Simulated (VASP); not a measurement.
## LuN in VASP 6.6.1, single-point calculation

INCAR

```
SIGMA = 0.02
LCHARG = .FALSE.
ENCUT = 520
PREC = Accurate
LREAL = .FALSE.
LWAVE = .FALSE.
LASPH = .TRUE.
NBANDS = 14
NSW = 0
EDIFF = 1E-7
ISMEAR = -1
ISIF = 2
GGA = PE
NELM = 2
IBRION = -1
```

KPOINTS

```
KPOINTS created by Atomic Simulation Environment
0
Gamma
10 10 10
0 0 0
```

POSCAR

```
Lu N
 1.0000000000000000
     0.0000000000000000    2.4383153532000001    2.4383153532000001
     2.4383153532000001    0.0000000000000000    2.4383153532000001
     2.4383153532000001    2.4383153532000001    0.0000000000000000
 Lu  N
   1   1
Cartesian
  0.0000000000000000  0.0000000000000000  0.0000000000000000
  2.4383153532000001  2.4383153532000001  2.4383153532000001
```

The recommended PBE PAW datasets give the neutral cell 14 valence electrons.

Command

```
mpirun -np 1 vasp_std
```

Task: How does this run end, and what does it give?

Result: It didn't converge.

OSZICAR

```
N       E                     dE             d eps       ncg     rms          rms(c)
DAV:   1     0.417586447536E+02    0.41759E+02   -0.66351E+03  1972   0.115E+03
DAV:   2    -0.162801165895E+02   -0.58039E+02   -0.53713E+02  2226   0.434E+02
   1 F= -.16280117E+02 E0= -.16280117E+02  d E =-.304783E-11
```

Standard output (part)

```
POSCAR found type information on POSCAR LuN
 POSCAR found :  2 types and       2 ions
 LDA part: xc-table for (Slater+PW92), standard interpolation
 POSCAR, INCAR and KPOINTS ok, starting setup
 WAVECAR not read
 entering main loop
|     The electronic self-consistency was not achieved in the given           |
|     number of steps (NELM). The forces and other quantities evaluated       |
|     might not be reliable so examine the results carefully. If you find     |
|     spurious results, we suggest increasing NELM, if you were close to      |
|     convergence or switching to a different ALGO or adjusting the           |
|     density mixing parameters otherwise.                                    |
```

The fault: too few electronic steps.

Timing: the VASP run behind this (2 atoms in its input) lasted 2.5 s of wall time on one MPI rank of Intel Xeon 6975P-C. The host was shared with other jobs.
